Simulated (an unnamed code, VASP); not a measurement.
One calculation of Sc, two programs

```
Sc
1.0
     5.47612    0.00000    0.00000
    -2.73806    4.74246    0.00000
     0.00000    0.00000    3.35710
Sc
3
Direct
  0.00000 0.00000 0.00000
  0.33333 0.66667 0.50000
  0.66667 0.33333 0.50000
```

Alike in both runs: task relaxation of cell and atoms; functional PBEsol; k mesh 6 × 6 × 6; occupations gaussian, width 0.1 eV; no spin polarisation.

|  | VASP | unnamed code |
| --- | --- | --- |
| version | VASP 6.6.1 | unnamed code |
| potentials or method | VASP PAW PBE potentials, release 64 (Sc_sv) | scalar-relativistic, plane waves, PAW |
| plane-wave cutoff (eV) | 600 | 420 |
| valence electrons in the cell | 33 | 33 |

|  | VASP | unnamed code | unnamed code less VASP |
| --- | --- | --- | --- |
| gap on the k mesh at the Fermi level, each at its own relaxed structure (eV) | none | none | - |
| relaxed volume (Å³/atom) | 23.59 | 23.53 | -0.057 |
| relaxed cell length with the largest relative difference (Å) | 3.196 | 3.192 | -0.0040 |
| energy change over the relaxation (meV/atom) | -171 | -173 | -2.1 |

A gap of «none» marks a metal or a gap that the smearing closes.

Caveats: the volume moved by over 15 % (VASP); the PAW data sets were made with another functional, which shifts forces and pressure a little (VASP).
